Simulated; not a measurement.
CuCl (zincblende), relaxed with r2SCAN: the symmetry is F-43m (No. 216, cubic); conventional cell a = 5.358 Å, 19.22 Å³ an atom. Cu has 4 Cl at 2.32 Å; Cl has 4 Cu at 2.32 Å. It was then strained (isotropic on every length). Unstrained, HSE06 gives 2.409 eV (Γ, 6×6×6 mesh), and the band edges keep their places in every row. Stress is positive in compression. Spin-unpolarised throughout; all numbers are computed.

```tsv
strain (%)	ln(V/V₀)	ΔE_g, HSE06 (eV)	Δpressure, r2SCAN (GPa)
-3.72	-0.1137	+0.177	+8.61
-2.0	-0.0606	+0.088	+4.01
+0.5	+0.0150	-0.019	-0.82
+4.0	+0.1177	-0.125	-4.97
+4.25	+0.1249	-0.131	-5.17
```

Q: Fit ΔE_g = a x + b x² to these rows by least squares, with x = ln(V/V₀).

A: The normal equations take Σx² = 4.628e-02, Σx³ = 1.890e-03, Σx⁴ = 6.159e-04, ΣxΔE = -5.682e-02 and Σx²ΔE = -1.168e-03, and give a = -1.32 eV, b = +2.1 eV; the largest residual is 0.000 eV. a is the volume deformation potential of this gap.

Q: Fit the change of pressure in the same way.

A: Δpressure = -59.1 x + (143) x² GPa. So B₀ = 59.1 GPa and B′ ≈ 2 × 143/59.1 = 4.8; two terms over so wide a range bias B₀ by a few per cent and B′ by more; the gap's pressure coefficient at zero is −a/B₀ = +22 meV/GPa, with HSE06's a and r2SCAN's B₀.

Q: Predict the withheld row at +3.0 % (x = +0.0887).

A: ΔE_g ≈ -1.32 × (+0.0887) + (2.1) × (+0.0887)² = -0.101 eV, and Δpressure ≈ -4.12 GPa. The runs give -0.100 eV and -4.03 GPa, off by +0.001 eV and +0.09 GPa.

The meshes of the hybrids are coarse, so their gaps aren't converged to the digits shown.

Wall time of the runs with 2 atoms in the input: r2SCAN single point (7 runs), 1.3 to 2 s each; HSE06 single point (7 runs), 16 to 24 s each. They ran on 4 threads of Arm Neoverse V1 or Arm Neoverse V2 (where recorded). Launch command of the longest: `dft run input.yaml --threads 4 --pin off --max-ram 4608MiB --backend cpu --events-out ev --progress --plain --runs-dir out`. Each time covers all that its run computed. Some hosts were shared with other jobs. The program was a development build.
